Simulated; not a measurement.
**YbPb (CuAu type): a single-point run**

Aim: a sound single-point run of YbPb (CuAu type). The structure is shown as the input types it.

Method: Kohn-Sham DFT, with the functional, basis and potentials that each input names.

2 further runs of the same task are left out: 2 set aside as unsound or not needed.

## (1) The structure to begin with

The structure is tetragonal, space group P4/mmm (No. 123). Conventional cell: a = 3.548 Å, b = 3.548 Å, c = 4.563 Å, α = 90.00°, β = 90.00°, γ = 90.00°. Yb (site symmetry 4/mmm) is surrounded by 8 Pb at 3.39 Å and 4 Yb at 3.55 Å. Pb (site symmetry 4/mmm) is surrounded by 8 Yb at 3.39 Å and 4 Pb at 3.55 Å.

Structure file:

```
Yb Pb
1.0
     3.54794    0.00000    0.00000
     0.00000    3.54794    0.00000
     0.00000    0.00000    4.56327
Yb Pb
1 1
Direct
  0.00000 0.00000 0.00000
  0.50000 0.50000 0.50000
```

## (2) The calculation

File input.yaml:

```yaml
crystal:
  lattice:
    - [3.547938722833, 8.799158599531e-35, 0.0]
    - [8.799158599531e-35, 3.547938722833, 0.0]
    - [0.0, 0.0, 4.563266361826]
  atoms:
    - { symbol: Yb, position: [-1.589829806044e-45, -1.70706675599e-36, 0.0] }
    - { symbol: Pb, position: [0.5, 0.5, 0.5] }
basis:
  ecutwfc: 420
  ecutrho_ratio: 4
kpoints:
  mp_grid: { grid: [8, 8, 6] }
hamiltonian:
  xc: pbe
  hubbard: { sites: [{ species: Yb, l: f, u_eff: -5.0 }] }
scf:
  occupations: { method: gaussian, width: 0.05 }
  max_iter: 50
output:
  forces: true
  stress: true
```

Started as:

```console
$ dft run input.yaml --threads 4 --pin off --max-ram 6144MiB --backend cpu --events-out ev --progress --plain --runs-dir out
```

**Question.** How will this run end, and is anything wrong with its input?

The run converged and reported no error. Convergence says nothing about whether the input makes sense.

The suspect setting: hamiltonian.hubbard.sites is [{species: Yb, l: f, u_eff: -5.0}]. A U of this value distorts the shell's occupations and the levels near the Fermi energy.

Remedy: use a U of a few eV, or none.

Of two timed runs behind this (inputs of 2 atoms), the shorter needed 2.5 s of wall time and the longer 3.8 s, on 4 threads of Intel Xeon Platinum 8488C (Sapphire Rapids). For example: PBE fixed-volume relaxation, 3.8 s. The hosts were shared, so the times are rough. The program was a development build.
